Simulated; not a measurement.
Input and steps of a relaxation of cell and atoms on Al2GaN3 on the sites of Ca2CuO3 (No. 71) (a PAW code, PBEsol). It starts from a supercell of the PBEsol minimum, slightly strained and with each coordinate displaced at random by about 0.03 Å.

```yaml
crystal:
  lattice:
    - [-1.5475536208, 1.590025924, 6.5119653285]
    - [1.4111451057, -1.6540786455, 6.4981396629]
    - [1.5516250609, 1.6576513205, -6.52787991]
  atoms:
    - { symbol: Al, position: [0.8317721325, 0.3112610235, 0.4904686644] }
    - { symbol: Al, position: [0.1790365712, 0.6780127002, 0.4984156084] }
    - { symbol: Ga, position: [0.5040465619, 0.0065152467, 0.5137753181] }
    - { symbol: "N", position: [0.0074037895, -0.0028170413, 0.0065084499] }
    - { symbol: "N", position: [0.3188551367, 0.8199586832, 0.4993385557] }
    - { symbol: "N", position: [0.6754848787, 0.1795749347, 0.5066580407] }
kpoints:
  mp_grid: { grid: [8, 8, 8] }
hamiltonian:
  xc: pbesol
scf:
  occupations: { method: fermi_dirac, width: 0.05 }
relax:
  f_tol: 0.01
  cell: {}
  max_steps: 120
output:
  write_density: true
  write_potential: true
  elf: true
  volumetric_format: npy
```

The trajectory has 17 recorded frames, each with positions in Å and forces in eV/Å. The last, and any step after a large change of cell, is solved on a basis re-selected at its cell; pressure is positive in compression.

Step 1: energy 0.0 meV/atom from step 1, largest force component 1.440 eV/Å, pressure +4.11 GPa
```xyz
6
Lattice="-1.5476 1.5900 6.5120 1.4111 -1.6541 6.4981 1.5516 1.6577 -6.5279" Properties=species:S:1:pos:R:3:forces:R:3 pbc="T T T"
Al   -0.0870    1.6207    4.2374    0.1375    0.0227   -0.6278
Al    1.4531   -0.0106    2.3181   -0.1226    0.0170   -1.2042
Ga    0.0263    1.6423   -0.0292    0.1026    0.8128    0.3796
N    -0.0053    0.0272   -0.0126   -0.1852   -0.9435   -0.5523
N     1.4384   -0.0216    4.1450    0.3018    0.0754    1.4396
N    -0.0058    1.6169    2.2582   -0.2340    0.0156    0.5651
```

Step 2: energy -21.1 meV/atom from step 1, largest force component 1.037 eV/Å, pressure +2.12 GPa
```xyz
6
Lattice="-1.4528 1.7058 6.6300 1.3737 -1.5922 6.5831 1.4569 1.5957 -6.6016" Properties=species:S:1:pos:R:3:forces:R:3 pbc="T T T"
Al   -0.0234    1.7117    4.2935    0.0552   -0.0609   -0.0205
Al    1.3717    0.0438    2.3752    0.0353    0.0191   -1.0374
Ga    0.0090    1.6412   -0.0064    0.1360    0.3050    0.3396
N    -0.0249   -0.0063   -0.0255   -0.3297   -0.1622   -0.4534
N     1.4390    0.0479    4.2355   -0.0335   -0.0872    0.7656
N    -0.0260    1.6955    2.3256    0.1369   -0.0138    0.4061
```

Step 3: energy -74.1 meV/atom from step 1, largest force component 1.826 eV/Å, pressure -0.74 GPa
```xyz
6
Lattice="-1.5890 1.6023 6.6107 1.2992 -1.6837 6.5652 1.5941 1.6882 -6.6310" Properties=species:S:1:pos:R:3:forces:R:3 pbc="T T T"
Al    0.0109    1.6396    4.2667    0.2789    0.0111    0.0666
Al    1.4449   -0.0126    2.3113    0.1135    0.0209   -0.1073
Ga   -0.1606    1.6645   -0.0258    0.6809    0.0975    0.3558
N    -0.2173    0.0204   -0.0440   -1.8259   -0.1639   -0.5236
N     1.5030   -0.0218    4.2169    0.4810    0.0483    0.4084
N     0.0183    1.6335    2.3147    0.2718   -0.0139   -0.1999
```

Step 4: energy -144.6 meV/atom from step 1, largest force component 2.451 eV/Å, pressure -1.38 GPa
```xyz
6
Lattice="-1.5727 1.6418 6.5579 1.3199 -1.6444 6.5013 1.5783 1.6492 -6.5583" Properties=species:S:1:pos:R:3:forces:R:3 pbc="T T T"
Al    0.1106    1.6653    4.2374    0.2208   -0.0036    0.3514
Al    1.5444    0.0108    2.2930    0.1344    0.0135   -0.2648
Ga   -0.3283    1.6556   -0.0146    1.2636    0.0341    0.4176
N    -0.4131    0.0106   -0.0468   -2.4511   -0.0366   -0.5840
N     1.6116    0.0051    4.2050    0.4324    0.0045    0.3939
N     0.1165    1.6558    2.2881    0.4003   -0.0118   -0.3145
```

Step 5: energy -239.0 meV/atom from step 1, largest force component 2.812 eV/Å, pressure -1.09 GPa
```xyz
6
Lattice="-1.5279 1.6497 6.3504 1.3982 -1.6355 6.3184 1.5335 1.6404 -6.3461" Properties=species:S:1:pos:R:3:forces:R:3 pbc="T T T"
Al    0.2097    1.6711    4.1274    0.0163   -0.0089    0.4918
Al    1.6734    0.0160    2.2145    0.0147    0.0086   -0.5190
Ga   -0.4514    1.6526   -0.0040    2.1223    0.0357    0.3612
N    -0.6161    0.0081   -0.0400   -2.8119   -0.0161   -0.3598
N     1.7437    0.0110    4.1277    0.2747   -0.0060    0.2772
N     0.2384    1.6601    2.1838    0.3844   -0.0133   -0.2511
```

Question: How does the relaxation go on, and where does it end?

Answer:
Step 6: energy -341.3 meV/atom from step 1, largest force component 3.088 eV/Å, pressure +0.41 GPa
```xyz
6
Lattice="-1.4942 1.6474 6.0984 1.4607 -1.6381 6.0903 1.4995 1.6428 -6.0947" Properties=species:S:1:pos:R:3:forces:R:3 pbc="T T T"
Al    0.2813    1.6700    3.9999   -0.2710   -0.0134    0.2361
Al    1.7734    0.0150    2.1000   -0.2479    0.0053   -0.4609
Ga   -0.5190    1.6526   -0.0039    3.0880    0.0450    0.1535
N    -0.8157    0.0084   -0.0207   -2.8348   -0.0210   -0.0569
N     1.8544    0.0091    4.0101    0.0646   -0.0019    0.4335
N     0.3472    1.6588    2.0675    0.2016   -0.0140   -0.3051
```

Step 7: energy -452.7 meV/atom from step 1, largest force component 3.825 eV/Å, pressure +2.75 GPa
```xyz
6
Lattice="-1.4725 1.6441 5.8261 1.5141 -1.6408 5.8374 1.4768 1.6446 -5.8232" Properties=species:S:1:pos:R:3:forces:R:3 pbc="T T T"
Al    0.3207    1.6672    3.8577   -0.6288   -0.0234   -0.1358
Al    1.8417    0.0134    1.9669   -0.6825    0.0065    0.3523
Ga   -0.5145    1.6525   -0.0057    3.8247    0.0413   -0.1091
N    -1.0232    0.0092    0.0006   -2.2399   -0.0251   -0.2119
N     1.9533    0.0068    3.8836   -0.1497    0.0074    0.3650
N     0.4477    1.6557    1.9435   -0.1241   -0.0067   -0.2602
```

Step 8: energy -620.1 meV/atom from step 1, largest force component 3.438 eV/Å, pressure +4.97 GPa
```xyz
6
Lattice="-1.5154 1.6151 5.6931 1.5178 -1.6177 5.6981 1.5149 1.6170 -5.6918" Properties=species:S:1:pos:R:3:forces:R:3 pbc="T T T"
Al    0.2370    1.6343    3.7929   -0.8086   -0.0410   -0.4298
Al    1.7680    0.0070    1.8866   -0.8636    0.0281    0.7882
Ga   -0.3196    1.6275   -0.0093    3.4376   -0.0148   -0.0119
N    -1.1012    0.0106    0.0012   -1.6149    0.0094   -0.2849
N     1.9815    0.0050    3.8071   -0.1011    0.0100   -0.0351
N     0.4551    1.6238    1.8864   -0.0497    0.0083   -0.0264
```

Step 9: energy -738.9 meV/atom from step 1, largest force component 1.448 eV/Å, pressure +0.73 GPa
```xyz
6
Lattice="-1.5483 1.5989 5.6906 1.5330 -1.5987 5.6915 1.5453 1.5957 -5.6888" Properties=species:S:1:pos:R:3:forces:R:3 pbc="T T T"
Al    0.1629    1.6140    3.7900   -0.6074   -0.0365   -0.1403
Al    1.7040    0.0070    1.8880   -0.5821    0.0283    0.2768
Ga   -0.1277    1.6073   -0.0085    1.4482    0.0497    0.0635
N    -1.1714    0.0112   -0.0049   -0.1812   -0.0376   -0.0559
N     2.0127    0.0064    3.7993   -0.0753    0.0044   -0.4313
N     0.4643    1.6058    1.8893   -0.0025   -0.0083    0.2872
```

Step 10: energy -800.4 meV/atom from step 1, largest force component 0.504 eV/Å, pressure -0.25 GPa
```xyz
6
Lattice="-1.5451 1.5222 5.8549 1.5375 -1.5242 5.8586 1.5347 1.5142 -5.8549" Properties=species:S:1:pos:R:3:forces:R:3 pbc="T T T"
Al    0.1181    1.5312    3.8987    0.2528    0.0175   -0.0126
Al    1.6609    0.0087    1.9486    0.2495    0.0143    0.0047
Ga    0.0761    1.5330   -0.0047    0.5038    0.0299   -0.0195
N    -1.1809    0.0102   -0.0070   -0.3160   -0.0236   -0.0097
N     1.9497   -0.0022    3.8711   -0.3400   -0.0187    0.0886
N     0.4112    1.5214    1.9750   -0.3504   -0.0194   -0.0516
```

Step 11: energy -835.8 meV/atom from step 1, largest force component 0.857 eV/Å, pressure -2.87 GPa
```xyz
6
Lattice="-1.4799 1.4672 6.1783 1.4999 -1.4607 6.1849 1.4657 1.4472 -6.1776" Properties=species:S:1:pos:R:3:forces:R:3 pbc="T T T"
Al    0.1405    1.4718    4.0928    0.8563    0.0188    0.1965
Al    1.6401    0.0161    2.0959    0.7803   -0.0637   -0.3508
Ga    0.2234    1.4702    0.0050    0.1551    0.0046   -0.0832
N    -1.1736    0.0100   -0.0209   -0.5231    0.0037    0.0978
N     1.7997   -0.0062    4.0566   -0.5818    0.0185    0.5142
N     0.3205    1.4601    2.1048   -0.6883    0.0181   -0.3746
```

Step 12: energy -870.1 meV/atom from step 1, largest force component 0.053 eV/Å, pressure +1.19 GPa
```xyz
6
Lattice="-1.4531 1.4515 6.1617 1.4458 -1.4504 6.1627 1.4545 1.4512 -6.1622" Properties=species:S:1:pos:R:3:forces:R:3 pbc="T T T"
Al    0.2367    1.4612    4.0950    0.0112   -0.0003   -0.0529
Al    1.6885    0.0100    2.0561    0.0016    0.0017    0.0363
Ga    0.2390    1.4611   -0.0062    0.0117   -0.0011    0.0008
N    -1.2101    0.0093   -0.0069   -0.0095   -0.0010    0.0012
N     1.6880    0.0100    4.0712   -0.0075    0.0036   -0.0267
N     0.2399    1.4613    2.0777   -0.0077   -0.0028    0.0416
```

Step 13: energy -870.2 meV/atom from step 1, largest force component 0.004 eV/Å, pressure 0.00 GPa
```xyz
6
Lattice="-1.4556 1.4541 6.1706 1.4501 -1.4526 6.1720 1.4558 1.4523 -6.1710" Properties=species:S:1:pos:R:3:forces:R:3 pbc="T T T"
Al    0.2383    1.4632    4.0976   -0.0001   -0.0001    0.0032
Al    1.6920    0.0096    2.0618    0.0001   -0.0001   -0.0040
Ga    0.2401    1.4627   -0.0063    0.0001    0.0000   -0.0006
N    -1.2129    0.0096   -0.0067   -0.0003    0.0000    0.0003
N     1.6911    0.0098    4.0760    0.0002    0.0001   -0.0016
N     0.2391    1.4629    2.0832   -0.0001    0.0000    0.0028
```

Step 14: energy -870.2 meV/atom from step 1, largest force component 0.005 eV/Å, pressure -0.01 GPa
```xyz
6
Lattice="-1.4552 1.4539 6.1725 1.4499 -1.4524 6.1739 1.4555 1.4522 -6.1729" Properties=species:S:1:pos:R:3:forces:R:3 pbc="T T T"
Al    0.2383    1.4631    4.0991    0.0000    0.0000   -0.0045
Al    1.6918    0.0096    2.0621    0.0000    0.0000    0.0045
Ga    0.2401    1.4625   -0.0064    0.0000    0.0000   -0.0001
N    -1.2128    0.0096   -0.0067    0.0000    0.0000   -0.0001
N     1.6909    0.0099    4.0771    0.0000    0.0000    0.0042
N     0.2392    1.4628    2.0841    0.0000    0.0000   -0.0040
```

Step 15: energy -867.7 meV/atom from step 1, largest force component 0.005 eV/Å, pressure -0.50 GPa
```xyz
6
Lattice="-1.4552 1.4539 6.1725 1.4499 -1.4524 6.1739 1.4555 1.4522 -6.1729" Properties=species:S:1:pos:R:3:forces:R:3 pbc="T T T"
Al    0.2383    1.4631    4.0991    0.0000    0.0000   -0.0045
Al    1.6918    0.0096    2.0621    0.0000    0.0000    0.0045
Ga    0.2401    1.4625   -0.0064    0.0000    0.0000   -0.0001
N    -1.2128    0.0096   -0.0067    0.0000    0.0000   -0.0001
N     1.6909    0.0099    4.0771    0.0000    0.0000    0.0039
N     0.2392    1.4628    2.0841    0.0000    0.0000   -0.0037
```

Step 16: energy -867.8 meV/atom from step 1, largest force component 0.001 eV/Å, pressure +0.01 GPa
```xyz
6
Lattice="-1.4543 1.4529 6.1680 1.4494 -1.4513 6.1696 1.4545 1.4510 -6.1684" Properties=species:S:1:pos:R:3:forces:R:3 pbc="T T T"
Al    0.2383    1.4620    4.0960    0.0000    0.0000    0.0003
Al    1.6910    0.0096    2.0609   -0.0001    0.0000   -0.0008
Ga    0.2399    1.4615   -0.0063    0.0001    0.0000   -0.0003
N    -1.2121    0.0096   -0.0067    0.0000    0.0000    0.0003
N     1.6902    0.0099    4.0743    0.0000    0.0000    0.0012
N     0.2391    1.4617    2.0825    0.0001    0.0000   -0.0007
```

Step 17: energy -867.8 meV/atom from step 1, largest force component 0.001 eV/Å, pressure 0.00 GPa
```xyz
6
Lattice="-1.4543 1.4529 6.1680 1.4494 -1.4513 6.1696 1.4545 1.4510 -6.1684" Properties=species:S:1:pos:R:3:forces:R:3 pbc="T T T"
Al    0.2383    1.4620    4.0960    0.0000    0.0000    0.0003
Al    1.6910    0.0096    2.0609   -0.0001    0.0000   -0.0008
Ga    0.2399    1.4615   -0.0063    0.0001    0.0000   -0.0003
N    -1.2121    0.0096   -0.0067    0.0000    0.0000    0.0003
N     1.6902    0.0099    4.0743    0.0000    0.0000    0.0012
N     0.2391    1.4617    2.0825    0.0001    0.0000   -0.0007
```

The walk took 15 steps and changed the volume by -16.9 %. The last SCF, on a fresh basis, lies 868 meV an atom below the first. Final cell: it is tetragonal, I4/mmm (No. 139); conventional cell a = 2.904 Å, c = 12.338 Å, 8.67 Å³ an atom. Al is surrounded by 6 N at 2.01–2.07 Å; Ga is surrounded by 6 N at 2.05–2.09 Å; N is surrounded by 4 Ga at 2.05 Å and 2 Al at 2.07 Å; N is surrounded by 5 Al at 2.01–2.05 Å and 1 Ga at 2.09 Å.

Run as `dft run input.yaml --threads 2 --pin off --max-ram 2211MiB --backend cpu --events-out ev --progress --plain --runs-dir out`. Wall time 8 min on 2 threads of Arm Neoverse V1, on a shared host; peak host memory 0.7 GiB.

The cell comes from a prototype generator: it can be a known phase or a hypothetical one. Spin polarisation is off.
